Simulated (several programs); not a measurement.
## CsH (h-MgO type) from semi-empirical methods to plane-wave DFT

CsH in the h-MgO-type structure, relaxed with r2SCAN in the unnamed code, was computed with several methods. It is hexagonal, P6_3/mmc (No. 194); a = 5.339 Å, c = 6.352 Å in the conventional setting, 39.20 Å³ an atom. Cs is surrounded by 5 H at 3.08–3.18 Å; H is surrounded by 5 Cs at 3.08–3.18 Å. These are computed values for a spin-unpolarised cell that may be hypothetical; none is a measurement.

```yaml
crystal:
  lattice:
    - [5.33937, 0.00000, 0.00000]
    - [-2.66968, 4.62403, 0.00000]
    - [0.00000, 0.00000, 6.35158]
  atoms:
    - { symbol: Cs, position: [0.33333, 0.66667, 0.25000] }
    - { symbol: Cs, position: [0.66667, 0.33333, 0.75000] }
    - { symbol: H, position: [0.66667, 0.33333, 0.25000] }
    - { symbol: H, position: [0.33333, 0.66667, 0.75000] }
```

Gaps and times are for a single point on this cell; volume and bulk modulus come from each method's own relaxation or energy curve at fixed shape, which is too stiff where a cell has free coordinates or axes. Times are rough, from shared hosts (Arm Neoverse N1; Intel Xeon Platinum 8488C), and each method has its own mesh and cell size. A double dagger marks a value from a curve with shape and coordinates held. PM6 (MOPAC), PM7 (MOPAC), GFN1-xTB (tblite), GFN2-xTB (tblite) treat a cluster of cells at its zone centre, which samples few k points: where these miss a band edge, the gap comes out too large for that reason alone. Gaps from k meshes are read at a limited set of points (mesh, symmetry points, PBE's band edges), so each method's own least gap may be somewhat smaller. xTB and the PM methods were fitted mostly to molecules, and can miss a solid's gap by electronvolts. Minimal bases can be far off for gaps. PBE/DZVP lies far from plane-wave PBE here, an effect of basis or sampling. Times of the plane-wave ladder aren't listed, since it ran on unlike processors and cards. GLLB-SC's gap includes the derivative discontinuity. G0W0 is at finite bands, cutoff and mesh. d marks a direct gap, i an indirect one (no mark: not told apart), a dash a value that wasn't computed or didn't pass its checks.

```
                              method              kind  gap (eV)  own volume (Å³/atom)  bulk modulus (GPa)  atoms computed  processor time
                              PBEsol         semilocal         –                 36.67                   –               4               –
                         PM7 (MOPAC)    semi-empirical      8.12                     –                   –         cluster               –
                         PM6 (MOPAC)    semi-empirical      5.43                     –                   –         cluster               –
light PBE (260 eV and a coarse mesh)  light plane-wave    2.93 i                     –                   –               4          0.84 s
                   GFN1-xTB (tblite)     tight binding      4.17                     –                   –         cluster               –
                   GFN2-xTB (tblite)     tight binding      4.71                     –                   –         cluster               –
                                 PBE         semilocal    2.94 i                 39.65                  7‡               4               –
                              r2SCAN         semilocal    3.20 i                 39.20                  8‡               4               –
                                 LDA         semilocal    2.65 i                     –                   –               4               –
                      PBE/SZV (CP2K)       small basis    2.43 i                     –                   –               4               –
                      GLLB-SC (GPAW)   model potential      7.06                     –                   –               4               –
                     PBE/DZVP (CP2K)       small basis    2.02 i                36.35‡                  8‡               4               –
                             PBE+SOC         semilocal    2.92 i                     –                   –               4               –
  G0W0@PBE (140 eV screening cutoff)         many-body      4.74                     –                   –               4               –
```

Against r2SCAN (3.20 eV) and with closed or daggered gaps left aside, the nearest gap at the points sampled is that of PBE (-0.26 eV) and the farthest that of PM7 (MOPAC) (+4.92 eV). r2SCAN is only a yardstick of convenience: semilocal gaps usually lie below measured ones, which GLLB-SC and hybrids aim to mend.

Volumes against r2SCAN's: PBEsol -6.5 %, PBE +1.1 %.

Runs without a result: PBE/single zeta (GPAW) (single point, out of time).

Only the rows marked +SOC include spin-orbit coupling.
